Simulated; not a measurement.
Free-standing sheet of LuTeCl:

```
CELL_PARAMETERS angstrom
4.08025 0.00000 0.00000
-2.04012 3.53360 0.00000
0.00000 0.00000 32.00000
ATOMIC_POSITIONS crystal
Lu 0.00000 0.00000 0.49837
Te 0.33333 0.66667 0.55129
Cl 0.66667 0.33333 0.45034
```

Theory: DFT PBE+D3(BJ), scalar-relativistic, plane waves, PAW. Cutoff 420 eV; k points 9×9×1 on the computed 3-atom cell (Γ-centred); Gaussian smearing, width 0.02 eV; no spin polarisation. The sheet is isolated along c (Coulomb cut-off).

Without a field its gap is 1.63 eV.

**Question.** An external electric field is applied along +c with the atoms held. How do the gap, the energy and the largest force respond?

**Answer.** 
```
field (V/Å)      gap  ΔE (meV/cell)  largest force (eV/Å)
      -0.20  1.64 eV          -24.3                 0.081
      +0.10  1.62 eV            6.3                 0.044
      +0.20  1.61 eV            8.7                 0.086
      +0.35  1.60 eV            4.9                 0.146
```

All gaps are read on the mesh alone; along a band path they come out up to 0.02 eV smaller.

Spin-orbit coupling is left out, which matters for the bands of heavy elements. The sheet is a generated trial structure of the 1T type, which may not exist. An odd k mesh misses the midpoints of the zone's edges, so a slab's gap and band edges read on it can be off.

The energies follow ΔE = −p·F − ½·α·F² with |p| = 0.082 e·Å and α = 0.390 e·Å²/V a cell (5.6 Å³ as a polarisability volume), for clamped atoms.

Wall times with 3 atoms in the input: PBE+D3(BJ) single point (4 runs), 16 to 18 s each; PBE+D3(BJ) cell relaxation, 34 s. They ran on 2 threads of Arm Neoverse V2. Launch command: `dft run input.yaml --threads 2 --pin off --max-ram 5632MiB --backend cpu --events-out ev --progress --plain --runs-dir out`. This isn't a like-for-like benchmark. The hosts were shared with other jobs. The program was a development build.
